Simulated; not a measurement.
Single point with RPBE, no spin polarisation. Cutoff 420 eV, PAW datasets, 5×5×4 Γ-centred k mesh, fermi-dirac filling (width 0.1 eV).

Computed maps in the lattice plane spanned by a (left to right, 5.77 Å, 17 points from zero) and b (bottom to top, 5.77 Å, 17 points from zero), 97° apart, at height 0.000 along c. The fields are smooth PAW ones with compensation charges, not the true ones near nuclei.

Valence density. Digits on a logarithmic scale: 0 up to 0.03 e/Å³, each further digit a factor of 1.6, 9 from 1.3 e/Å³ up:
```
58998645688886433
69999756788887534
79999656788886434
68998545788875434
57775434567654334
67765323345433235
78765322233333356
77775322334444567
42675433456665677
55775434568886677
77765434579986667
77654334578986556
55554333467764444
45544322345443223
34544322334443222
34554322355554322
45776434567775423
```

Question: The cell is Zn2P3Br. Which atoms lie within 0.2 Å of this plane, and where (fractions of a and b)?

Answer: Zn at (0.15, 0.85), P at (0.04, 0.46). The whole cell:
```yaml
crystal:
  lattice:
    - [3.83055, 4.31002, 0.00000]
    - [3.83055, -4.31002, 0.00000]
    - [1.27774, 0.00000, -7.03090]
  atoms:
    - { symbol: Zn, position: [0.14700, 0.85300, 0.00000] }
    - { symbol: Zn, position: [0.85300, 0.14700, 0.50000] }
    - { symbol: Zn, position: [0.65100, 0.35700, 0.92000] }
    - { symbol: Zn, position: [0.35700, 0.65100, 0.42000] }
    - { symbol: P, position: [0.16800, 0.09200, 0.68500] }
    - { symbol: P, position: [0.09200, 0.16800, 0.18500] }
    - { symbol: P, position: [0.04200, 0.45800, 0.99500] }
    - { symbol: P, position: [0.45800, 0.04200, 0.49500] }
    - { symbol: P, position: [0.41800, 0.33800, 0.21000] }
    - { symbol: P, position: [0.33800, 0.41800, 0.71000] }
    - { symbol: Br, position: [0.62300, 0.87500, 0.93000] }
    - { symbol: Br, position: [0.87500, 0.62300, 0.43000] }
```

Origin: a known structure type with other elements, at an estimated volume, so it need not be a known compound. Caveats: atoms or cell far from equilibrium.

The run behind this (12 atoms in its input) took 1.8 min on 2 threads (processor not recorded). The program was a development build.
